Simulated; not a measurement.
ThS: single point, PBE (computed with an electronic-structure code, plane waves, PAW)

```
Th S
1.0
     0.00000    2.84100    2.84100
     2.84100    0.00000    2.84100
     2.84100    2.84100    0.00000
Th S
1 1
Cartesian
  2.8410 2.8410 2.8410
  0.0000 0.0000 0.0000
```

Run with:

```bash
dft run input.yaml --threads 4 --pin off --max-ram 6144MiB --backend cpu --events-out ev --progress --plain --runs-dir out
```

Input file:

```yaml
crystal:
  lattice:
    - [0.0, 2.8409996151, 2.8409996151]
    - [2.8409996151, 0.0, 2.8409996151]
    - [2.8409996151, 2.8409996151, 0.0]
  atoms:
    - { symbol: Th, position: [0.5, 0.5, 0.5] }
    - { symbol: S, position: [0.0, 0.0, 0.0] }
basis:
  ecutwfc: 420
  ecutrho_ratio: 4
kpoints:
  mp_grid: { grid: [4, 4, 4] }
hamiltonian:
  xc: pbe
scf:
  occupations: { method: gaussian, width: 0.05 }
  n_extra_bands: 19
output:
  forces: true
  stress: true
  eigenvalues: true
  populations: true
  hubbard: { sites: [{ species: Th, l: f }] }
  dos: { projected: true, de: 0.02 }
  write_density: true
  write_potential: true
  elf: true
  volumetric_format: npy
```

Output (shortened):

```
Th: projections on atomic orbitals take those of the free atom [Xe 4f14 5d10] 5f0 6s2 6p6 6d2 7s2, of charge +0.00 (hamiltonian.pseudopotentials.projection_atoms); the dataset's partial waves leave at most 9.8e-5 of an orbital's norm unspanned inside its sphere
scf.n_extra_bands = 19 over 9 filled bands (N_el = 18.0): the run solves 28 bands
Engine: dft, aarch64-unknown-linux-gnu
Crystal: 2 atoms, lattice volume = 45.861 Å³
Basis set: ecut = 420 eV, 893 PW (Γ), exchange–correlation on 54×54×54 points (8 copies of the dense FFT grid, shifted against one another)
Bands: 28, of which v1, the nominal top of the filled ones, is band 9 counted from 1 (8 counted from 0)
Symmetry: 48 space group operations
Space group: Fm-3m (ITA 225), of the structure as read, at distance tolerance 3.6e-5 Å
k-points: 8 of 64
[…]
SCF iter   6: F=-14139.444833 eV  HF=-14139.444833 eV  |F-HF|=1.12e-9  |Δ(HF+E_count)|=   1.77e-9  Δρ=1.82e-6  dr2=1.58e-9  ethr=2.25e-11  ⟨swp⟩=10.8  Hψ=1424  notcnv=0
SCF 1 converged in 6 iterations: F = -14139.444833 eV  dr2 = 1.58e-9
  greatest PAW one-centre occupation: 0.977 electrons in one spin orbital (limit 2), on the Th atom at site 0 (counted from 0), in its partial waves of l = 0
SCF converged after 6 iterations
Free energy (F): -14139.444833 eV
Harris-Foulkes:  -14139.444833 eV  (|F-HF|=1.12e-9)
Internal energy: -14139.440012 eV  (E = F + TS)
E sigma→0 (E₀):  -14139.442422 eV
Entropy (-TS):   -0.004821 eV (-2.410 meV/atom)
Fermi energy:    14.930776 eV
--- Forces (eV/Å), atoms counted from 1 ---
  atom   1  Th     0.00000000    -0.00000000    -0.00000000
  atom   2  S     -0.00000000     0.00000000     0.00000000
--- Stress (GPa, compression-positive) ---
        2.302744       0.000000       0.000000
        0.000000       2.302744       0.000000
        0.000000       0.000000       2.302744
  P = ⅓ Tr σ = 2.3027 GPa (23.027 kbar)
--- Löwdin populations: 2 sites ---
  site symbol       q [e]
     0     Th     11.9949
     1      S      5.8996
  spilling = 0.005863 (of n_electrons = 18.000000)
--- Occupation matrices: 1 shell (Löwdin-built; ε = 2.00e-2, provisional) ---
  Th0 f_5F: site group Oh (m-3m)
  Th0 f_5F -      Tr n = 0.3772  λ = 0.033 0.033 0.033 0.053 0.075 0.075 0.075  [3× z(x2-y2) 0.33 (T2u 1.00) T2u(1.00) | xyz 1.00 (A2u 1.00) A2u(1.00) | 3× z3 0.33 (T1u 1.00) T1u(1.00)]
  Tr n, λ and their labels are of the run-group-symmetrised matrices; stabiliser: 96 of 96 elements of G0×{1,Θ} (closed), max defect 3.4e-16 at τ = 4.2e-3
```

In short: gap on the mesh zero (metallic on this mesh); pressure 2.3 GPa.

Time: 0.6 s on 4 threads of Arm Neoverse V1, with other jobs on the host, peak memory 0.31 GiB.

Caveats: spin–orbit coupling is left out; the cell was built from a structure type's sites at the measured volume.
